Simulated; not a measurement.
# SrN2: a single-point run

Aim: a sound single-point run of SrN2. The structure is shown as the input types it.

Computed with an electronic-structure code (DFT, PBE, PAW with the program's default frozen-core files, scalar-relativistic, unless a step's input says otherwise).

1 further run of the same task is left out (it didn't finish).

## Step 1: The system as given

Symmetry: I4/mmm, No. 139, tetragonal system. Conventional cell: a = 3.843 Å, b = 3.843 Å, c = 6.293 Å, α = 90.00°, β = 90.00°, γ = 90.00°. Sr (site symmetry 4/mmm) has 10 N at 2.52 to 2.79 Å as nearest neighbours. N (site symmetry 4mm) has 1 N at 1.25 Å as nearest neighbours.

As a file:

```cif
data_structure
_symmetry_space_group_name_H-M 'I4/mmm'
_symmetry_Int_Tables_number 139
_cell_length_a 3.8433
_cell_length_b 3.8433
_cell_length_c 6.2926
_cell_angle_alpha 90.000
_cell_angle_beta 90.000
_cell_angle_gamma 90.000
_cell_volume 92.95
loop_
_atom_site_label
_atom_site_type_symbol
_atom_site_symmetry_multiplicity
_atom_site_Wyckoff_symbol
_atom_site_fract_x
_atom_site_fract_y
_atom_site_fract_z
_atom_site_occupancy
Sr1 Sr 2 a 0.00000 0.00000 0.00000 1
N1 N 4 e 0.00000 0.00000 0.40069 1
```

## Step 2: The run

input.yaml reads:

```yaml
crystal:
  lattice:
    - [-1.9216719335, 1.9216719335, 3.146286709]
    - [1.9216719335, -1.9216719335, 3.146286709]
    - [1.9216719335, 1.9216719335, -3.146286709]
  atoms:
    - { symbol: Sr, position: [0.0, 0.0, 0.0] }
    - { symbol: "N", position: [0.40068626, 0.40068626, 0.0] }
    - { symbol: "N", position: [0.59931374, 0.59931374, 0.0] }
kpoints:
  mp_grid: { grid: [9, 9, 9] }
scf:
  occupations: { method: fermi_dirac, width: 0.02 }
  mixing: { algorithm: anderson, beta: 0.005, ndim: 1 }
  max_iter: 80
hamiltonian:
  xc: pbe
  pseudopotentials: { kind: paw }
output:
  forces: true
  stress: true
  eigenvalues: true
  efg: { contact_densities: true }
  populations: true
```

The run is started by

```
$ dft run input.yaml --threads 1 --pin off --max-ram 3072MiB --backend cpu --events-out ev --progress --plain --runs-dir out
```

What happens when this is run?

The program finished normally, with warnings (gradients without spin orbit). Convergence says nothing about whether the input makes sense.

The suspect setting: scf.mixing.algorithm is anderson; scf.mixing.beta is 0.005; scf.mixing.ndim is 1. What could go wrong: mixing too weak. The residual crept for many cycles and then fell at once, which so weak a step can't do by itself: the program changed its mixing. Several mixing settings were changed at once, so this run can't tell how much each is to blame.

The test: delete scf.mixing.algorithm, scf.mixing.beta and scf.mixing.ndim (the default then holds).

Cost: of two timed runs behind this (inputs of 3 atoms), the shorter took 4.9 s of wall time and the longer 17 s, on one thread of Arm Neoverse V1. The hosts were shared with other jobs. The program was a development build.
